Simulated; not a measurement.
# (110) slab of zincblende InP, 22.9 Å thick as cut, bare faces

PAW, plane waves, no spin–orbit coupling unless named; atoms relaxed with PBEsol, the curve by HSE06. The curve holds the local part of the PAW potentials, so its shape inside matter depends on the files.

```
In P
1.0
     2.93900   -2.93900    0.00000
     0.00000    0.00000    5.87801
   -25.35692  -25.35692    0.00000
In P
12 12
Cartesian
  -13.4321 -19.2969 0.0542
  -7.5419 -13.4106 0.0438
  -1.9796 -7.8458 5.5100
  -16.4229 -22.2861 0.0609
  -10.4806 -16.3476 0.0455
  -4.6193 -10.4887 0.0440
  -18.9762 -21.8970 2.5716
  -13.4088 -16.3362 2.9830
  -7.5196 -10.4497 2.9928
  -16.3328 -19.2577 2.9834
  -10.4698 -13.3994 2.9843
  -4.5303 -7.4594 2.9992
  -17.9910 -23.8512 1.3404
  -11.9523 -17.8186 1.5131
  -6.0770 -11.9460 1.5222
  -14.9114 -20.7752 1.5022
  -9.0096 -14.8781 1.5152
  -3.1443 -9.0123 1.5307
  -17.8087 -20.7327 4.4703
  -11.9408 -14.8689 4.4542
  -6.0408 -8.9709 4.4410
  -14.8745 -17.8003 4.4614
  -8.9986 -11.9282 4.4520
  -2.9644 -5.8920 4.2787
```

Planar mean of the electrostatic potential energy along the normal, from the vacuum level:

(z (Å), v (eV)): (0.00, 0.00), (0.30, 0.00), (0.75, 0.00), (1.05, 0.00), (1.34, 0.00), (1.64, 0.00), (2.09, 0.00), (2.39, 0.00), (2.69, 0.00), (2.99, 0.00), (3.44, -0.01), (3.74, -0.02), (4.03, -0.04), (4.33, -0.09), (4.78, -0.33), (5.08, -0.77), (5.38, -1.76), (5.68, -3.99), (6.13, -8.56), (6.42, -10.52), (6.72, -10.27), (7.02, -8.73), (7.47, -7.35), (7.77, -7.82), (8.07, -10.25), (8.37, -12.59), (8.82, -11.75), (9.11, -8.24), (9.41, -4.93), (9.71, -4.57), (10.16, -9.22), (10.46, -12.11), (10.76, -12.41), (11.06, -10.13), (11.51, -5.36), (11.80, -4.99), (12.10, -7.61), (12.40, -11.09), (12.85, -12.46), (13.15, -10.08), (13.45, -6.39), (13.75, -4.57), (14.19, -7.69), (14.49, -11.21), (14.79, -12.66), (15.09, -11.43), (15.54, -6.32), (15.84, -4.66), (16.14, -6.18), (16.44, -9.74), (16.88, -12.67), (17.18, -11.35), (17.48, -7.89), (17.78, -4.98), (18.23, -6.27), (18.53, -9.91), (18.83, -12.40), (19.27, -11.22), (19.57, -7.74), (19.87, -4.97), (20.17, -5.18), (20.62, -10.04), (20.92, -12.43), (21.22, -12.21), (21.52, -9.44), (21.96, -4.82), (22.26, -5.16), (22.56, -8.35), (22.86, -11.67), (23.31, -12.14), (23.61, -9.31), (23.91, -5.91), (24.21, -4.78), (24.65, -8.49), (24.95, -11.65), (25.25, -12.59), (25.55, -10.83), (26.00, -5.48), (26.30, -4.38), (26.60, -6.45), (26.90, -10.33), (27.34, -12.95), (27.64, -11.54), (27.94, -8.73), (28.24, -7.34), (28.69, -8.17), (28.99, -9.57), (29.29, -10.69), (29.58, -9.70), (30.03, -5.42), (30.33, -2.60), (30.63, -1.14), (30.93, -0.49), (31.38, -0.14), (31.68, -0.06), (31.98, -0.03), (32.27, -0.01), (32.72, 0.00), (33.02, 0.00), (33.32, 0.00), (33.62, 0.00), (34.07, 0.00), (34.37, 0.00), (34.66, 0.00), (34.96, 0.00), (35.41, 0.00), (35.71, 0.00)

How far below the vacuum level do the top filled and the lowest empty level lie, by each functional?

PBEsol: 5.17 and 4.33 eV (gap 0.84 eV, a 6×4×1 mesh); HSE06: 5.61 and 3.95 eV (gap 1.66 eV, a 4×3×1 mesh); r²SCAN: 5.39 and 4.08 eV (gap 1.31 eV, a 4×3×1 mesh). Either level can be a surface state and not a band edge of the crystal.

Both faces show the familiar relaxation of a III–V (110) surface: phosphorus moves outward and indium inward. Charge passes from the indium dangling bond to the phosphorus one, so indium tends towards planar sp² bonding while phosphorus keeps a pyramidal, s-rich lone pair. This lets the surface keep a gap without changing its stoichiometry. The buckling also splits the outermost atomic plane, which probably explains why the planar mean has shallower, broader end wells than in the interior. Each (110) plane holds equal numbers of In and P, and the two faces are equivalent, so the vacuum level is the same on both sides.

From PBEsol through r²SCAN to HSE06, the filled level deepens and the empty one rises, so the gap opens from both sides, probably mainly through the different treatment of exchange. The r²SCAN gap of 1.31 eV lies close to the known bulk value, but this is no proof of accuracy for the crystal, since confinement in so thin a film should widen the separation between bulk-like states.

Wall-clock times: PBEsol single point (2 atoms), 0.8 s on 7 threads; r2SCAN single point (2 runs, 2 to 24 atoms), 1.5 to 3.2 s each on 7 to 8 threads, plus one NVIDIA GB200 GPU for one of the runs; PBEsol relaxation (24 atoms), 6.2 s on one NVIDIA GB200 GPU, with 8 threads; HSE06 single point (2 runs, 2 to 24 atoms), 22 s to 3.7 min each on 7 to 8 threads, plus one NVIDIA GB200 GPU for one of the runs. They ran on 7 to 8 threads of Arm Neoverse V2, plus one NVIDIA GB200 GPU for 3 of the runs. Each time covers all that its run computed. The hosts were shared, and the program was a development build.
